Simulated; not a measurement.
**Turning moments in Co**

We look at Co: a test cell of our own (not relaxed), with 4 atoms per cell. It is a slab with vacuum.

```xyz
4
Lattice="2.5070 0.0000 0.0000 -1.2535 2.1711 0.0000 0.0000 0.0000 14.5000" Properties=species:S:1:pos:R:3 pbc="T T T"
Co    0.0000    1.4474    4.2050
Co    1.2535    0.7237    6.2350
Co    0.0000    1.4474    8.2650
Co    1.2535    0.7237   10.2950
```

Site labels below count the atoms in this order, from 1.

Level of theory: DFT, PBE, norm-conserving potentials, plane waves, scalar-relativistic.

```json
{
  "Plane-wave cutoff": "1306 eV",
  "k-point mesh": "4×4×1 (Γ-centred)",
  "Occupations": "Gaussian smearing, 0.1 eV",
  "Valence electrons": "68"
}
```

Site vectors of these older runs were integrated over wider regions than atomic spheres, and need not add up to the total.

The mesh is coarse, so energy differences (and at times their sign) aren't converged.

Spins are non-collinear; moments are vectors (x, y, z) in μB. Without spin–orbit coupling a common rotation of all moments costs nothing, so only their relative directions matter.

The default search lets the program follow hints of a lower state (another filling of open shells, a soft direction), where it sees any. With a search on, the program may also reshape the start on open shells.

A converged state need not be the lowest one of the cell; “lowest” counts the 2 runs made.

| starting vectors | settings | outcome | final moments | F − F(lowest) (meV/atom) |
| --- | --- | --- | --- | --- |
| Co1 (0.00, 0.00, 1.70), Co2 (0.50, 0.05, -1.62), Co3 (0.17, 0.10, 1.69), Co4 (0.33, 0.15, -1.66) | default search for lower states | not converged after 100 iterations | - | - |
| Co1 (0.00, 0.00, 1.70), Co2 (0.50, 0.05, -1.62), Co3 (0.17, 0.10, 1.69), Co4 (0.33, 0.15, -1.66) | preconditioner LDOS, default search for lower states | converged in 68 iterations | Co1 (1.68, 0.48, 0.20), Co2 (1.56, 0.45, 0.19), Co3 (1.56, 0.45, 0.19), Co4 (1.69, 0.48, 0.20) μB (all parallel) | 0.0 |

Time and hardware: of two timed runs behind this (inputs of 4 atoms; 1 unconverged or failed), the shorter lasted 67 s of wall time and the longer 70 s, on 4 threads (processor not recorded). The program was a development build.
